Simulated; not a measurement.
# Cu27H5C4N slab: levels of theory, part 2 of 2

Aim: for Cu27H5C4N slab, compare levels of theory; the runs are relaxing the atoms and single point.

DFT PBE+D3(BJ), scalar-relativistic, plane waves, PAW, and further levels as typed in the inputs. The steps go on from the part before.

### 4 Single point: r2SCAN+rVV10

It takes the final geometry of step 2.

Contents of input.yaml:

```yaml
crystal:
  lattice:
    - [7.668573042, 0.0, 0.0]
    - [3.834286521, 6.6411790651, 0.0]
    - [0.0, 0.0, 22.1742424462]
  atoms:
    - { symbol: Cu, position: [0.1111111111, 0.1111111111, 0.4058763235] }
    - { symbol: Cu, position: [0.4444444444, 0.1111111111, 0.4058763235] }
    - { symbol: Cu, position: [0.7777777778, 0.1111111111, 0.4058763235] }
    - { symbol: Cu, position: [0.1111111111, 0.4444444444, 0.4058763235] }
    - { symbol: Cu, position: [0.4444444444, 0.4444444444, 0.4058763235] }
    - { symbol: Cu, position: [0.7777777778, 0.4444444444, 0.4058763235] }
    - { symbol: Cu, position: [0.1111111111, 0.7777777778, 0.4058763235] }
    - { symbol: Cu, position: [0.4444444444, 0.7777777778, 0.4058763235] }
    - { symbol: Cu, position: [0.7777777778, 0.7777777778, 0.4058763235] }
    - { symbol: Cu, position: [-0.1121689076, 0.2228588205, 0.4979062275] }
    - { symbol: Cu, position: [0.2220288007, 0.2219822486, 0.4972140136] }
    - { symbol: Cu, position: [0.5559501698, 0.2226074774, 0.498022037] }
    - { symbol: Cu, position: [-0.1103824559, 0.5548008758, 0.4970102317] }
    - { symbol: Cu, position: [0.222662474, 0.5559398508, 0.4980374818] }
    - { symbol: Cu, position: [0.5547152894, 0.5547140505, 0.4987200609] }
    - { symbol: Cu, position: [-0.1111090916, 0.8888202012, 0.497628055] }
    - { symbol: Cu, position: [0.2228919535, 0.8878049172, 0.4979084915] }
    - { symbol: Cu, position: [0.5548481686, 0.8895655123, 0.4970110529] }
    - { symbol: Cu, position: [-0.0005067181, -0.0004909852, 0.5893208468] }
    - { symbol: Cu, position: [0.3331867761, 0.0007942842, 0.5891185104] }
    - { symbol: Cu, position: [0.667111175, -0.0015459955, 0.5895294894] }
    - { symbol: Cu, position: [0.0008807952, 0.3330941583, 0.5891269158] }
    - { symbol: Cu, position: [0.3319898962, 0.3319163772, 0.5888840482] }
    - { symbol: Cu, position: [0.6681228648, 0.3307184737, 0.5910016604] }
    - { symbol: Cu, position: [-0.0014204462, 0.666958512, 0.5895443141] }
    - { symbol: Cu, position: [0.330790412, 0.6681478647, 0.5910386518] }
    - { symbol: Cu, position: [0.668741738, 0.6686404044, 0.5871728825] }
    - { symbol: "N", position: [0.6342405582, 0.624065972, 0.7160579027] }
    - { symbol: C, position: [0.4275078377, 0.7189009401, 0.7137052232] }
    - { symbol: C, position: [0.3736769764, 0.5706656004, 0.7121409629] }
    - { symbol: C, position: [0.5561176924, 0.3801509325, 0.7121190144] }
    - { symbol: C, position: [0.7150715625, 0.4185773592, 0.7135818198] }
    - { symbol: H, position: [0.7148345245, 0.6948258343, 0.709201186] }
    - { symbol: H, position: [0.3360171032, 0.881636584, 0.7144013295] }
    - { symbol: H, position: [0.2212753157, 0.5962276069, 0.7128550609] }
    - { symbol: H, position: [0.5694685329, 0.2325727851, 0.71270848] }
    - { symbol: H, position: [0.8764294366, 0.3171739068, 0.7143740971] }
scf:
  occupations: { method: gaussian, width: 0.1 }
output:
  forces: true
hamiltonian:
  xc: r2scan
  dispersion: rvv10
kpoints:
  mp_grid: { grid: [4, 4, 1] }
efield:
  axis: 3
  dipole_correction: true
```

Command:

```
> dft run input.yaml --threads 8 --pin off --max-ram 15360MiB --backend cpu --events-out ev --progress --plain --runs-dir out
```

Output, cut to the lines that bear on the results:

```text
Warning: RAYON_NUM_THREADS=8 ignored (pool sized by the plan → 8); use --threads N
[...]
Pseudopotentials: kind: paw
Pseudopotential: Cu, paw, valence charge 19, recommended cutoff 500 eV (meta_gga), Cu.paw
Pseudopotential: N, paw, valence charge 5, recommended cutoff 500 eV (meta_gga), N.paw
Pseudopotential: C, paw, valence charge 4, recommended cutoff 500 eV (meta_gga), C.paw
Pseudopotential: H, paw, valence charge 1, recommended cutoff 500 eV (meta_gga), H.paw
Functional definition: r2SCAN+rVV10
[...]
Crystal: 37 atoms, lattice volume = 1129.298 Å³
Basis set: ecut = 500 eV, 28485 PW (Γ), exchange–correlation on 256×256×768 points (64 copies of the dense FFT grid, shifted against one another)
Bands: 307, of which v1, the nominal top of the filled ones, is band 270 counted from 1 (269 counted from 0)
Symmetry: 1 space group operations
[...]
SCF converged after 15 iterations
Free energy (F): -180473.711074 eV
[...]
E sigma→0 (E₀):  -180473.640563 eV
Entropy (-TS):   -0.141022 eV (-3.811 meV/atom)
Fermi energy:    2.220544 eV
Dipole field:    D = 0.053511 V/Å  (p = 0.333959 e·Å, saw-weighted, corrected)
Work function:   Φ+ = 3.6857 eV   Φ− = 4.8722 eV
Levels:          The Fermi level and band energies are counted from a zero that moves with the ramp; work functions are not
[...]
--- Forces (eV/Å), atoms counted from 1 ---
  atom   1  Cu    -0.02163890    -0.01175962     0.18925025
  atom   2  Cu     0.02700544    -0.00059583     0.14106269
  atom   3  Cu    -0.00629595     0.00459027     0.17105295
  atom   4  Cu     0.01255187     0.02377424     0.14220827
  atom   5  Cu    -0.01367693    -0.00799623     0.20232727
  atom   6  Cu     0.00348135    -0.00687849     0.18013190
  atom   7  Cu     0.00048046    -0.00839714     0.17122161
  atom   8  Cu    -0.00421697     0.00582132     0.18060019
[...]
```

Wall time 1.9 min (8 threads of Intel Xeon 6975P-C (Granite Rapids), shared host); peak memory 11 GiB.

### 5 Single point: r2SCAN

It takes the final geometry of step 2.

input.yaml: that of step 4 with these lines changed.

```diff
@@ -49,3 +49,2 @@
   xc: r2scan
-  dispersion: rvv10
 kpoints:
```

Command:

```
> dft run input.yaml --threads 8 --pin off --max-ram 15360MiB --backend cpu --events-out ev --progress --plain --runs-dir out
```

Output, cut to the lines that bear on the results:

```text
Warning: RAYON_NUM_THREADS=8 ignored (pool sized by the plan → 8); use --threads N
[...]
[... 5 set-up lines as earlier in the session ...]
Functional definition: r2SCAN
[...]
Crystal: 37 atoms, lattice volume = 1129.298 Å³
Basis set: ecut = 500 eV, 28485 PW (Γ), exchange–correlation on 240×240×648 points (64 copies of the dense FFT grid, shifted against one another)
Bands: 307, of which v1, the nominal top of the filled ones, is band 270 counted from 1 (269 counted from 0)
[... 1 set-up line as earlier in the session ...]
[...]
SCF converged after 15 iterations
Free energy (F): -180504.527462 eV
[...]
E sigma→0 (E₀):  -180504.457086 eV
Entropy (-TS):   -0.140751 eV (-3.804 meV/atom)
Fermi energy:    2.262677 eV
Dipole field:    D = 0.052436 V/Å  (p = 0.327251 e·Å, saw-weighted, corrected)
Work function:   Φ+ = 3.6400 eV   Φ− = 4.8027 eV
Levels:          The Fermi level and band energies are counted from a zero that moves with the ramp; work functions are not
[...]
--- Forces (eV/Å), atoms counted from 1 ---
  atom   1  Cu    -0.02141865    -0.01163929     0.13923780
  atom   2  Cu     0.02670112    -0.00059375     0.09098523
  atom   3  Cu    -0.00623201     0.00407372     0.12094131
  atom   4  Cu     0.01239961     0.02351028     0.09210803
  atom   5  Cu    -0.01342087    -0.00783673     0.15202123
  atom   6  Cu     0.00336820    -0.00678627     0.12953421
  atom   7  Cu     0.00007779    -0.00808403     0.12112741
  atom   8  Cu    -0.00421075     0.00567069     0.13001361
[...]
```

It took 73 s on 8 threads of Intel Xeon 6975P-C (Granite Rapids), shared host; peak memory 11 GiB.

### 6 Single point: PBE+D4

It takes the final geometry of step 2.

input.yaml: that of step 5 with these lines changed.

```diff
@@ -48,3 +48,4 @@
 hamiltonian:
-  xc: r2scan
+  xc: pbe
+  dispersion: d4
 kpoints:
```

Command:

```
> dft run input.yaml --threads 8 --pin off --max-ram 15360MiB --backend cpu --events-out ev --progress --plain --runs-dir out
```

Output, cut to the lines that bear on the results:

```text
[...]
SCF converged after 15 iterations
Free energy (F): -180350.155489 eV
[...]
E sigma→0 (E₀):  -180350.083006 eV
Entropy (-TS):   -0.144964 eV (-3.918 meV/atom)
Fermi energy:    2.328687 eV
Dipole field:    D = 0.049579 V/Å  (p = 0.309419 e·Å, saw-weighted, corrected)
Work function:   Φ+ = 3.6645 eV   Φ− = 4.7638 eV
Levels:          The Fermi level and band energies are counted from a zero that moves with the ramp; work functions are not
[...]
--- Forces (eV/Å), atoms counted from 1 ---
  atom   1  Cu    -0.02234507    -0.01228180     0.03356340
  atom   2  Cu     0.02706349     0.00212845    -0.01459873
  atom   3  Cu    -0.00638716     0.00509059     0.01914640
  atom   4  Cu     0.01511463     0.02236996    -0.01339088
  atom   5  Cu    -0.01071552    -0.00629382     0.05367374
  atom   6  Cu    -0.00244149    -0.00594337     0.02856922
  atom   7  Cu     0.00102316    -0.00866331     0.01934334
  atom   8  Cu    -0.00634885     0.00028460     0.02904028
[...]
```

Run time: 37 s. Hardware: 8 threads of Intel Xeon 6975P-C (Granite Rapids), shared host; peak memory 10 GiB.

### 7 The runs side by side

What follows sums up all 2 parts.

```
step         level  energy (eV)  gap on the mesh (eV)     time
   2    PBE+D3(BJ)  -180349.694                  0.00   12 min
   3           PBE  -180338.165                   n/a     38 s
   4  r2SCAN+rVV10  -180473.641                   n/a  1.9 min
   5        r2SCAN  -180504.457                   n/a     73 s
   6        PBE+D4  -180350.083                   n/a     37 s
```

Totals of different systems or levels have different zeros; only balanced differences at one level mean anything.

In words: The final runs have no spin polarisation, so no magnetic state was tried and one may lie lower.
